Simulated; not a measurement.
## As, simple cubic: geometry optimisation

All numbers below come from an electronic-structure code, DFT, r2SCAN, plane waves (500 eV) with PAW, scalar-relativistic. (PAW data from PBE, frozen cores regenerated.)

k-point mesh 12×12×12, Fermi-Dirac smearing 0.1 eV, no spin polarisation. Cell and atoms relax.

Starting structure:

```yaml
crystal:
  lattice:
    - [2.703744177, 0.0, 0.0]
    - [0.0, 2.703744177, 0.0]
    - [0.0, 0.0, 2.703744177]
  atoms:
    - { symbol: As, position: [0.0, 0.0, 0.0] }
hamiltonian:
  xc: r2scan
  pseudopotentials:
    kind: paw
    paw:
      As: "pseudopotentials/As.paw"
basis:
  ecutwfc: 500
  fft_grid_basis: typed
kpoints:
  mp_grid: { grid: [12, 12, 12], shift: [0, 0, 0] }
magnetization:
  spin_polarized: false
scf:
  occupations: { method: fermi_dirac, width: 0.1 }
relax:
  max_steps: 60
  f_tol: 0.01
  cell: {}
```

What cell does the relaxation end in?

Pm-3m with a = 2.708 Å; 19.86 Å³ per atom against 19.76 at the start (0.5 %).

How much energy does the relaxation gain?

0.1 meV per atom.

Path of the relaxation (the plane waves are chosen anew near the end, which can shift the energy a little):

| step | E − E(final) (meV/atom) | V (Å³/atom) | P (GPa) | max force (eV/Å) |
| --- | --- | --- | --- | --- |
| 0 | 0.12 | 19.765 | 0.40 | 0.000 |
| 1 | 0.03 | 19.891 | -0.12 | 0.000 |
| 2 | 0.02 | 19.861 | 0.00 | 0.000 |
| 3 | 0.00 | 19.861 | 0.00 | 0.000 |

Run time: the r2SCAN relaxation behind this took 11 s on one thread of Intel Xeon Platinum 8259CL (Skylake/Cascade Lake). Command: `dft run input.yaml --threads 1 --pin off --max-ram 3584MiB --backend cpu --events-out ev --progress --plain --runs-dir out`. The host was shared, and the program was a development build.
